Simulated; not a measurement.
Theory: DFT PBE, scalar-relativistic, plane waves, PAW, and for the lanthanide a 4f-in-core norm-conserving potential. Settings: cutoff 770 eV, Γ-centred meshes spaced at most about 0.3 Å⁻¹, and about 0.25 Å⁻¹ or finer for metals (2π included), Gaussian smearing. No spin polarisation in the final relaxations.

All energies are static (0 K, no zero-point motion).

Compare these two cells of ErTl3Br, each relaxed at this level.

A.

```cif
data_structure
_symmetry_space_group_name_H-M 'R-3m:H'
_symmetry_Int_Tables_number 166
_cell_length_a 6.5207
_cell_length_b 6.5207
_cell_length_c 16.3394
_cell_angle_alpha 90.000
_cell_angle_beta 90.000
_cell_angle_gamma 120.000
_cell_volume 601.67
loop_
_atom_site_label
_atom_site_type_symbol
_atom_site_symmetry_multiplicity
_atom_site_Wyckoff_symbol
_atom_site_fract_x
_atom_site_fract_y
_atom_site_fract_z
_atom_site_occupancy
Er1 Er 3 b 0.66667 0.33333 0.83333 1
Tl1 Tl 9 d 0.16667 0.33333 0.83333 1
Br1 Br 3 a 0.00000 0.00000 0.00000 1
```

B.

```cif
data_structure
_symmetry_space_group_name_H-M 'Pm-3m'
_symmetry_Int_Tables_number 221
_cell_length_a 6.0663
_cell_length_b 6.0663
_cell_length_c 6.0663
_cell_angle_alpha 90.000
_cell_angle_beta 90.000
_cell_angle_gamma 90.000
_cell_volume 223.24
loop_
_atom_site_label
_atom_site_type_symbol
_atom_site_symmetry_multiplicity
_atom_site_Wyckoff_symbol
_atom_site_fract_x
_atom_site_fract_y
_atom_site_fract_z
_atom_site_occupancy
Er1 Er 1 a 0.00000 0.00000 0.00000 1
Tl1 Tl 3 d 0.50000 0.00000 0.00000 1
Br1 Br 1 b 0.50000 0.50000 0.50000 1
```

**Question.** Which form is favoured at zero pressure, and by what margin per atom?

**Answer.** A is lower, by 299 meV/atom. A has space group R-3m (No. 166), 40.1 Å³/atom and no gap on its mesh; B has space group Pm-3m (No. 221), 44.6 Å³/atom and no gap. Counting Er or Tl atoms around Br (for each partner element, those within 1.25 times its shortest distance or 1.15 times the sum of covalent radii, where it is the nearest in units of that sum or under 1.3; the shortest distance is added where it exceeds 1.18 times the sum of covalent radii), A has Br 6 from 3.3 Å and B has Br 12 from 4.3 Å. The denser one is the lower, and pressure would at first widen the difference. In A, Er is surrounded by 6 Tl at 3.26 Å; Tl has 2 Er at 3.26 Å, 4 Tl at 3.26 Å and 2 Br at 3.31 Å; Br is surrounded by 6 Tl at 3.31 Å. In B, Er is surrounded by 6 Tl at 3.03 Å; Tl is surrounded by 2 Er at 3.03 Å, 4 Br at 4.29 Å and 8 Tl at 4.29 Å; Br has 12 Tl at 4.29 Å (long against covalent radii, as for large ions). Both come from invented guesses. A third cell relaxed alike, in P4/mmm, lies 89 meV/atom below the lower of the two.

Spin–orbit coupling, which can matter for Tl, is left out. A magnetic state wasn't ruled out in cells without spin, among them R-3m, Pm-3m. Cells relaxed within their symmetry can be saddle points.

The lanthanide is trivalent by construction, without f bands, f moments or other valences.

Cost: 3 of the runs behind this (PBE cell relaxation; inputs of 5 atoms) needed 78 s to 8.4 min of wall time each, on one thread of Intel Xeon at 2.7 GHz. Launch command: `dft run input.yaml --threads 1 --pin off --max-ram 2560MiB --backend cpu --events-out ev --progress --plain --runs-dir out`. The hosts were shared, so the times are rough. The program was a development build.
